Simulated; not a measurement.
Theory: DFT PBE, scalar-relativistic, plane waves, PAW. Settings: cutoff 420 eV, Γ-centred meshes spaced at most about 0.3 Å⁻¹, and about 0.25 Å⁻¹ or finer for metals (2π included), Gaussian smearing. No spin polarisation.

Temperature and zero-point effects are left out.

Two relaxed structures of Na2HgH4:

1.

Space group P-42m (No. 111). a = 5.300 Å, b = 5.300 Å, c = 4.436 Å, α = 90.00°, β = 90.00°, γ = 90.00°
```
atom  site  symmetry       x       y       z
  Na    2f      222.  0.0000  0.5000  0.5000
  Hg    1a      -42m  0.0000  0.0000  0.0000
   H    4n       ..m  0.7950  0.7950  0.2196
```

2.

Space group F-43m (No. 216). a = 7.143 Å, b = 7.143 Å, c = 7.143 Å, α = 90.00°, β = 90.00°, γ = 90.00°
| atom | site | symmetry | x | y | z |
| --- | --- | --- | --- | --- | --- |
| Na | 4c | -43m | 0.2500 | 0.2500 | 0.2500 |
| Na | 4b | -43m | 0.5000 | 0.0000 | 0.0000 |
| Hg | 4d | -43m | 0.2500 | 0.2500 | 0.7500 |
| H | 16e | .3m | 0.4260 | 0.4260 | 0.0740 |

**Question.** Which form is favoured at zero pressure, and by what margin per atom?

**Answer.** Cell 1 is lower, by 0.68 eV/atom. Cell 1 has space group P-42m (No. 111), 17.8 Å³/atom and a gap of 2.59 eV on its mesh; cell 2 has space group F-43m (No. 216), 13.0 Å³/atom and no gap. Counting H atoms around Hg and Na (those within 1.25 times the shortest such distance or 1.15 times the sum of covalent radii; the shortest distance is added where it is long for a bond; a slash parts the counts of unlike sites), cell 1 has Na 4, Hg 4 and cell 2 has Na 4/12 from 3.1 Å, Hg 12 from 2.9 Å. The lower one is the more open, so pressure narrows the difference. Both come from invented guesses.

Spin–orbit coupling, which can matter for Hg, is left out. Kohn–Sham gaps at this level usually fall short of measured ones. The missing spin–orbit coupling can work the other way here. With hydrogen, zero-point motion can shift such differences by 10 meV/atom or more. Cells relaxed within their symmetry can be saddle points.
